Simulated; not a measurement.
# Structures of Bi3W: which is lowest?

Plane-wave DFT with scalar-relativistic PAW potentials, cutoff 420 eV, Γ-centred meshes chosen by cell and gap, Gaussian smearing with energies taken to zero width. Every cell was relaxed (cell and atoms) in a run of its own, within the symmetry of its start. Functional: PBE.

Relaxed structures (starts from databases or built by putting these elements on another compound's sites):
A. Fm-3m, 4 atoms in the computed cell, a = 7.410 Å; sites (symmetry × multiplicity) Bi -43m × 8 + m-3m × 4, W m-3m × 4; start: built
B. Pm-3n, 8 atoms in the computed cell, a = 5.916 Å; sites (symmetry × multiplicity) Bi -4m.2 × 6, W m-3. × 2; start: built

Q: Rank them by energy. Could pressure change the order?

A:
| structure | group | E − E(lowest) (meV/atom) | V (Å³/atom) | gap on mesh (eV) |
| --- | --- | --- | --- | --- |
| B | Pm-3n | 0.0 | 25.88 | 0.00 |
| A | Fm-3m | 60 | 25.43 | 0.00 |

B is lowest, 60 meV/atom under A. The two lowest differ in volume by under 3 %, too little for a first-order estimate of what pressure does to that pair (other pairs aren't weighed here); with rigid cells even 3 % in favour of the higher one would need about 12 GPa. Other structures may lie lower than all of these, and vibrations aren't counted.

Spin-orbit coupling is left out, which matters for the bands of heavy elements. For Tl, Pb and Bi spin-orbit coupling shifts energies too.

Run times: of two timed runs behind this (PBE cell relaxation; inputs of 4 to 8 atoms), the shorter took 55 s of wall time and the longer 76 s, on one thread of Arm Neoverse V1. Launch command: `dft run input.yaml --threads 1 --pin off --max-ram 2560MiB --backend cpu --events-out ev --progress --plain --runs-dir out`. The hosts were shared with other jobs. The program was a development build.
